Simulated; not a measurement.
# SrPb (010): surface energy and levels, part 2 of 2

The task, for SrPb: cut the (010) surface, relax it and get its surface energy and levels.

DFT PBE, scalar-relativistic, plane waves, PAW. The steps go on from the part before.

### Step 5. Relaxing the (010) slab

The input, input.yaml:

```yaml
crystal:
  lattice:
    - [4.6985956867, 0.0, 0.0]
    - [0.0, 5.1270761387, 0.0]
    - [0.0, 0.0, 24.5239225835]
  atoms:
    - { symbol: Sr, position: [0.25, 0.5, 0.3058238328] }
    - { symbol: Pb, position: [0.75, 0.0, 0.3304732083] }
    - { symbol: Pb, position: [0.25, 0.0, 0.4163629199] }
    - { symbol: Sr, position: [0.75, 0.5, 0.4410122954] }
    - { symbol: Sr, position: [0.25, 0.0, 0.5589877046] }
    - { symbol: Pb, position: [0.75, 0.5, 0.5836370801] }
    - { symbol: Pb, position: [0.25, 0.5, 0.6695267917] }
    - { symbol: Sr, position: [0.75, 0.0, 0.6941761672] }
basis:
  ecutwfc: 420
kpoints:
  mp_grid: { grid: [8, 7, 1] }
hamiltonian:
  xc: pbe
scf:
  occupations: { method: gaussian, width: 0.1 }
output:
  forces: true
  eigenvalues: true
  write_density: true
  write_potential: true
  elf: true
  volumetric_format: npy
relax:
  adjacent_minimum: "off"
  f_tol: 0.02
  max_steps: 60
efield:
  axis: 3
  dipole_correction: true
  ramp_width: 0.04
```

Started as:

```bash
dft run input.yaml --threads 2 --pin off --max-ram 5632MiB --backend cpu --events-out ev --progress --plain --runs-dir out
```

Standard output:

```text
Warning: RAYON_NUM_THREADS=2 ignored (pool sized by the plan → 2); use --threads N
Engine: dft, aarch64-unknown-linux-gnu
Pseudopotentials: kind: paw
Pseudopotential: Sr, paw, valence charge 10, recommended cutoff 420 eV (normal), Sr.paw
Pseudopotential: Pb, paw, valence charge 14, recommended cutoff 420 eV (normal), Pb.paw
Functional definition: PBE
  parameter kappa = 0.804
  parameter beta = 0.06672455060314922
  exchange = pbe_x(kappa = kappa, mu = beta*pi^2/3)
  correlation = pbe_c(beta = beta)
Crystal: 8 atoms, lattice volume = 590.783 Å³
Basis set: ecut = 420 eV, 11543 PW (Γ), exchange–correlation on 64×72×360 points (8 copies of the dense FFT grid, shifted against one another)
Bands: 58, of which v1, the nominal top of the filled ones, is band 48 counted from 1 (47 counted from 0)
Symmetry: 4 space group operations
k-points: 20 of 56
Non-local potential: Sr, projectors of the file, l = 0: 3, l = 1: 2, l = 2: 2
Non-local potential: Pb, projectors of the file, l = 0: 2, l = 1: 2, l = 2: 2, l = 3: 2
PAW form: soft (Blöchl's): semilocal exchange-correlation on the pseudo side does not see the compensation charge
PAW one-centre angular grid: Sr, 110 points (default); XC on 64 Gauss nodes
PAW one-centre angular grid: Pb, 590 points (default); XC on 64 Gauss nodes
Initial density: superposition of atomic densities (neutral atoms: chi_scale 0, normalization atom), corrected by the library's trained network
Initial wavefunctions: pseudopotential atomic-orbital guess
Functional: x = pbe(κ = 0.804, μ = 0.2195149727645171), c = pbe(β = 0.06672455060314922)
SCF iter   1: F=—  HF=-61805.981203 eV  |F-HF|=—  |Δ(HF+E_count)|=         —  Δρ=1.39e-3  dr2=1.45e-1  ethr=1.77e-3  p=0.000 e·Å  D=6.73e-14 V/Å  ΔV_dip=-0.00 eV  dr2_dipole=1.67e-7  V_vac-E_F(+/−)=2.34/2.34 eV  ⟨swp⟩=14.2  Hψ=7000  notcnv=0
efield: sawtooth ramp at fractional position 0.9800 (placed from the atoms, in the widest stretch of the axis that holds none; the zero of the levels goes with the place), width 0.0400; the density the first Hamiltonian is built on has a dipole p = 0.000 e·Å; the dipole correction subtracts the counter field D = 6.73e-14 V/Å, which shifts the + side's vacuum level by -0.00 eV against the − side's; the planar-averaged density in the ramp window peaks in size at 2.3e-5 e/Å³
preconditioner: auto → LDOS  [metal: Δε(μ)=0.052 eV  Ē_g=15.038 eV  σ=0.100 eV  W_gap=0.27  n_scr=90 (ndim 8)  ℏωp=14.3 eV  f_vac=0.459  D(μ)=2.97/eV (n_scr^D=6)  β→1.0]
SCF iter   2: F=—  HF=-61805.981731 eV  |F-HF|=—  |Δ(HF+E_count)|=   5.27e-4  Δρ=1.06e-3  dr2=5.06e-2  ethr=1.51e-4  p=-0.000 e·Å  D=-4.73e-6 V/Å  ΔV_dip=0.00 eV  dr2_dipole=6.14e-7  V_vac-E_F(+/−)=2.25/2.25 eV  ⟨swp⟩=3.0  Hψ=1857  notcnv=0  defer=56
SCF iter   3: F=—  HF=-61805.977114 eV  |F-HF|=—  |Δ(HF+E_count)|=   4.62e-3  Δρ=3.01e-4  dr2=4.35e-3  ethr=5.27e-5  p=0.000 e·Å  D=4.08e-6 V/Å  ΔV_dip=-0.00 eV  dr2_dipole=1.09e-9  V_vac-E_F(+/−)=2.26/2.26 eV  ⟨swp⟩=2.7  Hψ=1718  notcnv=0  defer=56
SCF iter   4: F=—  HF=-61805.977215 eV  |F-HF|=—  |Δ(HF+E_count)|=   1.01e-4  Δρ=9.13e-5  dr2=1.24e-4  ethr=4.53e-6  p=0.000 e·Å  D=1.93e-6 V/Å  ΔV_dip=-0.00 eV  dr2_dipole=7.96e-9  V_vac-E_F(+/−)=2.23/2.23 eV  ⟨swp⟩=2.8  Hψ=1779  notcnv=0  defer=46
iter 5 did not close the SCF: its close was put off for the readings that it lacked (scf_convergence_deferred on its scf_iter line)
SCF iter   5: F=-61805.977208 eV  HF=-61805.977209 eV  |F-HF|=1.89e-6  |Δ(HF+E_count)|=   5.58e-6  Δρ=2.57e-5  dr2=8.70e-6  ethr=1.30e-7  p=0.000 e·Å  D=2.87e-7 V/Å  ΔV_dip=-0.00 eV  dr2_dipole=4.07e-11  V_vac-E_F(+/−)=2.23/2.23 eV  ⟨swp⟩=2.0  Hψ=1750  notcnv=0  defer=46
SCF iter   6: F=-61805.977210 eV  HF=-61805.977211 eV  |F-HF|=2.55e-7  |Δ(HF+E_count)|=   1.13e-6  Δρ=8.57e-6  dr2=1.21e-6  ethr=9.06e-9  p=0.000 e·Å  D=2.10e-7 V/Å  ΔV_dip=-0.00 eV  dr2_dipole=1.87e-11  V_vac-E_F(+/−)=2.22/2.22 eV  ⟨swp⟩=21.7  Hψ=12777  notcnv=0
SCF 1 converged in 6 iterations: F = -61805.977210 eV  dr2 = 1.21e-6
relax step   1: F+E_penalty+E_count = -61805.97721037 eV  Δ(F+E_penalty+E_count) = +0.000e0 eV  max|allowed force component| = 2.381e-1 eV/Å  Δτ_max = 0.0000 Å  (6 SCF iters, dr2 threshold 1.00e-5 eV, accepted)
[... 15 lines left out ...]
relax step   2: F+E_penalty+E_count = -61806.01381947 eV  Δ(F+E_penalty+E_count) = -3.661e-2 eV  max|allowed force component| = 8.754e-2 eV/Å  Δτ_max = 0.0847 Å  (7 SCF iters, dr2 threshold 3.54e-6 eV, accepted)
[... 9 lines left out ...]
relax step   3: F+E_penalty+E_count = -61806.01931145 eV  Δ(F+E_penalty+E_count) = -5.492e-3 eV  max|allowed force component| = 3.138e-2 eV/Å  Δτ_max = 0.0574 Å  (6 SCF iters, dr2 threshold 4.79e-7 eV, accepted)
[... 9 lines left out ...]
relax step   4: F+E_penalty+E_count = -61806.01964977 eV  Δ(F+E_penalty+E_count) = -3.383e-4 eV  max|allowed force component| = 2.385e-3 eV/Å  Δτ_max = 0.0095 Å  (6 SCF iters, accepted)
WARN: The output density's exchange-correlation potential varies sharply where the density is thin. Do not read a vacuum level from v_tot or v_xc, or from such a field of the output density. On a cell that repeats whose density bears no net charge and no dipole along the vacuum's axis use v_es (v_loc + v_h of the components); under efield.dipole_correction with no amplitude use v_es + v_field, which holds any external_charges[].barrier, or the levels of the report's work_function block, which leave it out; under a non-zero efield.amplitude the vacuum is tilted and has no level; on a cell that repeats and bears such a dipole with no correction it is tilted too, and efield.dipole_correction with no amplitude gives each side of its ramp a level where efield: is served; in a cell that repeats whose density bears a net charge (total_charge, or a fill off its count) it is curved and has none; of a slab under crystal.periodic whose density bears no net charge use v_es, which has a level on each side, short of where the two are joined; of another it falls or rises all the way out and has none; of a slab beside external_charges read slab_vacuum_level instead, which it has where they leave it neutral. The grid or the basis barely resolves most such structure, and the values can differ between equally converged runs; as a rule a tighter scf.convergence.dr2_threshold does not remove it. Where the density itself ripples (under the LDA too) a higher basis.ecutwfc lessens it. The files hold the spikes' plane waves up to the density's cutoff. Files: v_tot_of_output_density and the like, and their columns of v_z.tsv (output.write_potential); v_xc_of_output_density and the like, and their columns of v_comp_z.tsv (output.write_potential_components). Measured: with its Gaussian average of σ = 0.25 Å subtracted twice, the exchange-correlation potential is over 0.1 eV at 7970 of the grid points where the equally averaged density (valence and model cores) is under 1e-3 e/Å³, and 0.700 eV at the most among them, at an averaged density of 8.6e-7 e/Å³. The input density's (outcome.potential() and, of a run that writes arrays, v_tot and v_xc) is over 0.1 eV, so measured, at 5128 points of its own thin density, 1.21 eV at the most. See output.write_potential in the manual, Limitations
SCF converged after 6 iterations
Free energy (F): -61806.019650 eV
Harris-Foulkes:  -61806.019650 eV  (|F-HF|=1.02e-9)
Internal energy: -61806.006792 eV  (E = F + TS)
E sigma→0 (E₀):  -61806.013221 eV
Entropy (-TS):   -0.012858 eV (-1.607 meV/atom)
Fermi energy:    3.089920 eV
Dipole field:    D = 0.000000 V/Å  (p = 0.000000 e·Å, saw-weighted, corrected)
Work function:   Φ+ = 2.3335 eV   Φ− = 2.3336 eV
Levels:          The Fermi level and band energies are counted from a zero that moves with the ramp; work functions are not
--- Per-component energies (eV) ---
  E_band       = -1193.617477
  E_kinetic    = 2139.168879
  E_local      = -46119.181821  (includes V_loc(G=0)·N_el)
  E_nonlocal   = 2204.686742
  E_hartree    = 21637.666924
  E_xc         = -1570.650145
  E_vxc        = -1171.705129  (∫ρ·V_xc dr)
  E_paw        = -52412.635798  (= ΣΔE_a)
  E_vpaw       = -1521.920775  (= ΣTr[D̂ρ^β])
  E_aug_tail   = 0.000190  (compensation charges beyond the density's cutoff)
  E_efield     = 0.000000  (sawtooth field / dipole correction)
  E_vefield    = 0.000000  (∫n·V_field dr)
  E_ewald      = 12314.938237
  E_smearing   = -0.012858  (= −TS)
  E_closure    = 0.000000  (closes the sum)
  Σ components = -61806.019650   (vs F -61806.019650, Δ=0.00e0)
--- Forces (eV/Å), atoms counted from 1 ---
  atom   1  Sr     0.00000000     0.00000000     0.00054335
  atom   2  Pb     0.00000000     0.00000000     0.00000000
  atom   3  Pb     0.00000000     0.00000000    -0.00238539
  atom   4  Sr     0.00000000     0.00000000    -0.00102350
  atom   5  Sr     0.00000000     0.00000000     0.00102345
  atom   6  Pb     0.00000000     0.00000000     0.00238544
  atom   7  Pb     0.00000000     0.00000000     0.00000011
  atom   8  Sr     0.00000000     0.00000000    -0.00054336
  max |Σ_I F_I| component: 1.20e-7 eV/Å
--- Band table (eV; the first three rows and the last of 20) ---
  k-point 0: bands = ["-33.4558", "-33.4558", "-33.0749", "-33.0703", "-15.5746", "-15.5746", "-15.4403", "-15.4402", "-15.3884", "-15.3883", "-15.1488", "-15.1124", "-15.0968", "-15.0763", "-15.0593", "-15.0310", "-13.8247", "-13.8247", "-13.7179", "-13.7085", "-13.6131", "-13.6128", "-13.6017", "-13.5997", "-13.5617", "-13.5601", "-13.5009", "-13.5005", "-13.4938", "-13.4906", "-13.4630", "-13.4607", "-13.4260", "-13.4259", "-13.3909", "-13.3900", "-6.6735", "-6.5785", "-4.2544", "-4.1226", "1.2619", "1.8983", "1.9348", "1.9770", "2.2867", "2.3141", "2.5201", "2.8219", "3.4444", "3.4713", "3.9258", "3.9999", "4.4224", "4.4542", "4.7167", "5.0196", "5.0338", "5.3837"]
[... 3 lines left out ...]
--- Relaxed structure (4 steps of the walk, 4 accepted, 0 SCFs on fresh bases) ---
  F+E_penalty+E_count = -61806.01964977 eV   max|allowed force component| = 2.385e-3 eV/Å
  atoms:
    - { symbol: Sr, position: [0.24999999999999997, 0.49999999999999994, 0.3112322014674882] }
    - { symbol: Pb, position: [0.75, 0.0, 0.3282935837432025] }
    - { symbol: Pb, position: [0.24999999999999997, 0.0, 0.41568620104317094] }
    - { symbol: Sr, position: [0.75, 0.49999999999999994, 0.44155584708771717] }
    - { symbol: Sr, position: [0.24999999999999997, 0.0, 0.5584441525463085] }
    - { symbol: Pb, position: [0.75, 0.49999999999999994, 0.5843137988414517] }
    - { symbol: Pb, position: [0.24999999999999997, 0.49999999999999994, 0.6717064153712803] }
    - { symbol: Sr, position: [0.75, 0.0, 0.6887677998993801] }
```

It took 3.2 min on 2 threads of Arm Neoverse V2, shared host; peak memory 1 GiB.

The steps of the relaxation:

```
step  energy from step 1 (eV/cell)  largest force component (eV/Å)
   1                        0.0000                          0.2381
   2                       -0.0366                          0.0875
   3                       -0.0421                          0.0314
   4                       -0.0424                          0.0024
```

Step 1 is the start.

From the log: work function 2.33 eV.

Plane-averaged electrostatic potential energy of an electron across the slab, counted from the Fermi level:

(z (Å), V (eV)): (1.63, 2.33), (2.18, 2.33), (2.45, 2.33), (3.00, 2.33), (3.27, 2.33), (3.81, 2.32), (4.36, 2.29), (4.63, 2.27), (5.18, 2.16), (5.45, 2.05), (5.99, 1.59), (6.54, 0.24), (6.81, -1.35), (7.36, -10.65), (7.63, -13.99), (8.17, -9.31), (8.45, -6.04), (8.99, -0.95), (9.54, -2.89), (9.81, -5.01), (10.35, -10.14), (10.63, -12.88), (11.17, -7.46), (11.72, -0.43), (11.99, 0.59), (12.53, 0.59), (12.81, -0.43), (13.35, -7.46), (13.90, -12.88), (14.17, -10.14), (14.71, -5.01), (14.99, -2.89), (15.53, -0.95), (16.08, -6.04), (16.35, -9.31), (16.89, -13.99), (17.17, -10.65), (17.71, -1.35), (17.98, 0.24), (18.53, 1.59), (19.07, 2.05), (19.35, 2.16), (19.89, 2.27), (20.16, 2.29), (20.71, 2.32), (21.25, 2.33), (21.53, 2.33), (22.07, 2.33), (22.34, 2.33), (22.89, 2.33)

Density in a lattice plane of the grid's cell (edges 4.70 and 24.52 Å, at 0.000 of the third edge), which holds Pb and Sr.

Ten even steps from ' ' (0.00 e/Å³) to '@' (3.87 e/Å³):
```
            
            
            
            
            
        ****
        ....
            
  ****      
            
  ::::      
  @@@@      
        ****
        ====
            
            
            
            
            
            
```
Columns run along the first of these edges and rows up along the second, over one cell in 6 and 20 even steps from the bottom left corner. Atoms in the plane (fractional): Pb at (0.75, 0.33), Pb at (0.25, 0.42), Sr at (0.25, 0.56), Sr at (0.75, 0.69).

ELF in the same plane.

Ten even steps from '0' (0.00) to '9' (0.72):
```
000000
000000
000000
000000
011011
422499
033099
077033
499422
111111
555522
422433
444433
522555
422455
100111
000000
000000
000000
000000
```
Columns run along the first of these edges and rows up along the second, over one cell in 6 and 20 even steps from the bottom left corner. Atoms in the plane (fractional): Pb at (0.75, 0.33), Pb at (0.25, 0.42), Sr at (0.25, 0.56), Sr at (0.75, 0.69).

Both are smooth fields of the valence electrons: close to the nuclei they are not physical.

Maxima of ELF outside the ion cores: 0.62 outside the outer layer, 1.8 Å from Pb; 0.59 beside Pb, off the lines to its neighbours, 1.7 Å from Pb.

### Step 6. Surface energy and levels of (010)

The surface energy is (E_slab − N·E_bulk) / 2A, with N = 8 atoms and A = 24.09 Å².

|  | as cut | relaxed |
| --- | --- | --- |
| surface energy, mean of both faces | 0.32 J/m² | 0.31 J/m² |
| work function | 2.22 eV | 2.33 eV |
| dipole along +c (e·Å/cell) | 0.000 | 0.000 |

Spacings of the planes, from the bottom up:

```csv
plane,atoms,"spacing to the next, as cut (Å)",relaxed (Å),change (%),rumpling (Å)
1,Sr,0.604,0.418,-30.8,0.000
2,Pb,2.106,2.143,+1.7,0.000
3,Pb,0.604,0.634,+5.0,0.000
4,Sr,2.893,2.867,-0.9,0.000
5,Sr,0.604,0.634,+5.0,0.000
6,Pb,2.106,2.143,+1.7,0.000
7,Pb,0.604,0.418,-30.8,0.000
8,Sr,,,,0.000
```

### Step 7. Results

This closing draws on all 2 parts.

| quantity | value |
| --- | --- |
| surface energy, (010), cut with Sr on top | 0.31 J/m² |
| work function, (010), cut with Sr on top | 2.33 eV |

In words: The outermost spacing of (010) contracts by 30.8 %, and relaxation gains 0.015 J/m² a face. The runs treat Pb without spin-orbit coupling.
